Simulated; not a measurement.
# RbCrF3, perovskite type: from the start to rest

The start is RbCrF3, perovskite type, a structure type of another compound, with these elements put in. Where does it settle when we relax cell and atoms, and what is it like there?

All numbers below are computed with an electronic-structure code (DFT, r2SCAN, with U_eff = 4.79 eV on Cr d, collinear spin, plane waves, PAW).

## Step 1: The structure

The structure is cubic, space group Pm-3m (No. 221). Conventional cell: a = 4.314 Å, b = 4.314 Å, c = 4.314 Å, α = 90.00°, β = 90.00°, γ = 90.00°. Around Cr (site symmetry m-3m) lie 6 F at 2.16 Å. F (site symmetry 4/mmm) has 2 Cr at 2.16 Å and 4 Rb at 3.05 Å as nearest neighbours. Rb (site symmetry m-3m) is surrounded by 12 F at 3.05 Å.

As a file:

```
Cr F Rb
1.0
     4.31386    0.00000    0.00000
     0.00000    4.31386    0.00000
     0.00000    0.00000    8.62773
Cr F Rb
2 6 2
Direct
  0.00000 0.00000 0.00000
  0.00000 0.00000 0.50000
  0.50000 0.00000 0.00000
  0.50000 0.00000 0.50000
  0.00000 0.50000 0.00000
  0.00000 0.50000 0.50000
  0.00000 0.00000 0.25000
  0.00000 0.00000 0.75000
  0.50000 0.50000 0.25000
  0.50000 0.50000 0.75000
```

It starts from an earlier solution of the starting cell (checkpoint.read).

## Step 2: The relaxation

input.yaml

```yaml
crystal:
  lattice:
    - [4.31386389, 0.0, 0.0]
    - [0.0, 4.31386389, 0.0]
    - [0.0, 0.0, 8.62772778]
  symmetry: { detect: false, time_reversal: true }
  atoms:
    - { symbol: Cr, position: [0.0, 0.0, 0.0], spin: 4.0 }
    - { symbol: Cr, position: [0.0, 0.0, 0.5], spin: 4.0 }
    - { symbol: F, position: [0.5, 0.0, 0.0] }
    - { symbol: F, position: [0.5, 0.0, 0.5] }
    - { symbol: F, position: [0.0, 0.5, 0.0] }
    - { symbol: F, position: [0.0, 0.5, 0.5] }
    - { symbol: F, position: [0.0, 0.0, 0.25] }
    - { symbol: F, position: [0.0, 0.0, 0.75] }
    - { symbol: Rb, position: [0.5, 0.5, 0.25] }
    - { symbol: Rb, position: [0.5, 0.5, 0.75] }
kpoints:
  mp_grid: { grid: [6, 6, 3], shift: [0, 0, 0] }
magnetization:
  spin_polarized: true
scf:
  occupations: { method: fermi_dirac, width: 0.0147 }
  lower_state_search: "off"
hamiltonian:
  pseudopotentials: { kind: paw }
  xc: r2scan
  hubbard:
    projectors: all-electron-ortho-atomic
    sites: [{ species: Cr, l: d, u_eff: 4.79 }]
basis:
  ecutwfc: 500
  fft_grid_basis: typed
relax:
  max_steps: 60
  cell: { p_target: 0.0 }
output:
  forces: true
  stress: true
  eigenvalues: true
  bader: true
  populations: true
  elf: true
  write_potential: true
  volumetric_format: npy
  dos:
    e_range: [-12, 8]
    de: 0.05
    projected: { site_lists: { Cr: [Cr], F: [F], Rb: [Rb] } }
  write_density: true
checkpoint:
  read: saved_state
```

On the command line:

```sh
$ dft run input.yaml --threads 2 --pin off --max-ram 4096MiB --backend cpu --events-out ev --progress --plain --runs-dir out
```

Q: Predict the outcome of this session. Wanted: moves; energy gained; largest move; cell; volume; pressure at the end; gap; least direct gap; gap on the mesh, spin up / down.

The runs gave:

```
                            quantity                                                                      value
                               moves                                                                         10
                       energy gained                                                              29.4 meV/atom
                        largest move                                                                     0.00 Å
space group (0.01 Å), before / after                                                               Pm-3m / Pmmm
                                cell  a = 4.059 Å, b = 4.555 Å, c = 8.300 Å, α = 90.00°, β = 90.00°, γ = 90.00°
                              volume                                                     15.35 Å³/atom (-4.4 %)
                 pressure at the end                                                                   0.01 GPa
                          gap (mesh)                                                          2.44 eV, indirect
                    least direct gap                                                                    2.75 eV
     gap on the mesh, spin up / down                                                             2.44 / 7.40 eV
                       Bader charges                                     Cr +1.66, F -0.88 to -0.84, Rb +0.90 e
                          net moment                                                           8.00 μB per cell
                      largest moment                                                3.76 μB on Cr (Bader basin)
```

The volume shrank by 4.4 %, and the atoms end where they began within the cell; the energy fell by 29.4 meV per atom. The shape changed more than that tells: the edges moved by -6, +6, -4 %. Within 0.01 Å the space group went from Pm-3m to Pmmm. It is gapped: 2.44 eV, with the least direct gap at 2.75 eV; within 0.7 eV of the edges the states project mainly on Cr d (64 %) and F p (33 %) below and Cr d (86 %) above. Cr loses most charge (+1.66 e on average) and F gains most (-0.85 e). At the density minimum between Rb and F (2.90 Å) the ELF is 0.03 and the density 0.09 e/Å³, a closed-shell (ionic or weak) contact.

Caveats: the program displaced the start to leave a saddle point; one start, so the state may not be the lowest.

Time and hardware: the run behind this (10 atoms in its input) took 45 min of wall time on 2 threads of Arm Neoverse V1, with a peak memory of 1.6 GiB. The host was shared, so the time is rough. The program was a development build.
